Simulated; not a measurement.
Computed with an electronic-structure code, DFT PBE, scalar-relativistic, plane waves, PAW. Settings of the last relaxation (12-atom cell): 420 eV, 12×12×8 k points, Gaussian smearing of 0.10 eV, no spin polarisation.

Formation energies are uncorrected and count from the elements' standard states at the same level.

**Question.** Give a relaxed trial structure of a hexagonal metal that holds Ti and 2 more elements, with a formation energy near −1.59 eV/atom and about 10 Å³ per atom, in a cell of 12 atoms. Its symmetry should be P-62m (No. 189).

**Answer.** HfTi5N6, space group P-62m (No. 189). Hf is surrounded by 6 N at 2.19 Å and 12 Ti at 2.98–3.12 Å; around Ti on a site of symmetry m2m lie 6 N at 2.11–2.16 Å, 10 Ti at 2.97–3.11 Å and 2 Hf at 3.12 Å; Ti on a site of symmetry -6 is surrounded by 6 N at 2.15 Å, 9 Ti at 2.98–3.11 Å and 3 Hf at 2.98 Å; N is surrounded by 5 Ti at 2.11–2.16 Å and 1 Hf at 2.19 Å.

```cif
data_structure
_symmetry_space_group_name_H-M 'P 1'
_symmetry_Int_Tables_number 1
_cell_length_a 5.1635
_cell_length_b 5.1635
_cell_length_c 5.1868
_cell_angle_alpha 90.000
_cell_angle_beta 90.000
_cell_angle_gamma 120.000
_cell_volume 119.76
loop_
_atom_site_label
_atom_site_type_symbol
_atom_site_fract_x
_atom_site_fract_y
_atom_site_fract_z
_atom_site_occupancy
Hf1 Hf 0.00000 0.00000 0.00000 1
Ti1 Ti 0.33489 0.00000 0.50000 1
Ti2 Ti 0.00000 0.33489 0.50000 1
Ti3 Ti 0.66511 0.66511 0.50000 1
Ti4 Ti 0.66667 0.33333 0.00000 1
Ti5 Ti 0.33333 0.66667 0.00000 1
N1 N 0.00000 0.66003 0.74620 1
N2 N 0.66003 0.00000 0.74620 1
N3 N 0.33997 0.33997 0.74620 1
N4 N 0.00000 0.66003 0.25380 1
N5 N 0.66003 0.00000 0.25380 1
N6 N 0.33997 0.33997 0.25380 1
```

The volume per atom is 9.98 Å³ and the density is 6.96 g/cm³. The formation energy is −1.59 eV/atom and the gap on the 12×12×8 mesh of the 12-atom cell is 0 eV (a metal).

The cell was found from a structure generator's guess, not taken from experiment. Other answers may fit too; this one was computed.

Spin–orbit coupling, which can matter for Hf, is left out. A structure relaxed within its symmetry needn't be a true minimum.

Wall-clock times with 12 atoms in the input, where recorded: PBE single point, 2.6 min; PBE cell relaxation (2 runs), 96 s to 9 min each. They ran on 4 threads of Intel Xeon at 2.7 GHz. Launch command: `dft run input.yaml --threads 4 --pin off --max-ram 8192MiB --backend cpu --events-out ev --progress --plain --runs-dir out`. This isn't a like-for-like benchmark. The hosts were shared, and the program was a development build.
